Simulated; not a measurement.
# Calculated ⁷³Ge NMR of the central transition for GeS2 under strain

Cell: an entry of the Crystallography Open Database (COD), relaxed with PBE at fixed cell and then changed (z compressed by 2 %, ions relaxed).

```
CELL_PARAMETERS angstrom
0.00000 11.17000 3.36140
5.83000 0.00000 3.36140
5.83000 11.17000 0.00000
ATOMIC_POSITIONS crystal
Ge 0.00708 0.00708 0.99292
Ge 0.25708 0.25708 0.24292
Ge 0.00449 0.96947 0.27374
Ge 0.96947 0.00449 0.75230
Ge 0.49770 0.97626 0.28053
Ge 0.97626 0.49770 0.24551
S 0.23961 0.18340 0.91113
S 0.18340 0.23961 0.66586
S 0.58414 0.33887 0.06660
S 0.33887 0.58414 0.01039
S 0.66051 0.02446 0.30280
S 0.02446 0.66051 0.01223
S 0.23777 0.94720 0.22554
S 0.94720 0.23777 0.58949
S 0.74893 0.60605 0.50695
S 0.60605 0.74893 0.13806
S 0.11194 0.74305 0.64395
S 0.74305 0.11194 0.50107
```

Atom numbers follow the list; atoms alike are taken as one site, whose name carries the number of the first.

Method: Kohn–Sham DFT, PBE, plane waves and PAW, scalar-relativistic, 420 eV cutoff, Γ-centred 6×6×6 k-points, Fermi–Dirac smearing 0.02 eV.

⁷³Ge has I = 9/2 and Q = -196.0 mb (Pyykkö 2018); at 35.2 T its Larmor frequency is ν₀ = 52.4 MHz. Only the quadrupole interaction is simulated: positions count from each site's isotropic chemical shift, and J coupling is left out, as are shift anisotropy and dipolar coupling, which fast spinning averages.

(1) What does the ⁷³Ge spectrum (fast magic-angle spinning) show for each site?

Results:

(1) 

```csv
site,first shell,C_Q (MHz),η,P_Q (MHz),δ_QIS (ppm),breadth (kHz)
Ge1,4 S at 2.24 Å,11.6,0.11,11.6,-68.1,7.91
Ge3,4 S at 2.22–2.25 Å,7.44,0.26,7.53,-28.6,3.43
```

δ_QIS = −(ν_Q²/30ν₀²)[I(I+1) − 3/4](1 + η²/3) × 10⁶ ppm with ν_Q = 3|C_Q|/[2I(2I−1)]; it falls as 1/B₀² in ppm, and the breadth as 1/B₀ in kHz.

The database positions were far from equilibrium, so the relaxed structure may not be the compound's real one.

Timing: the run behind this (18 atoms in its input) took 2.1 min of wall time on 4 threads of Intel Xeon Platinum 8488C (Sapphire Rapids), with a peak memory of 2.6 GiB. The command was `dft run input.yaml --threads 4 --pin off --max-ram 8192MiB --backend cpu --events-out ev --progress --plain --runs-dir out`. The host was shared, so the time is rough. The program was a development build.
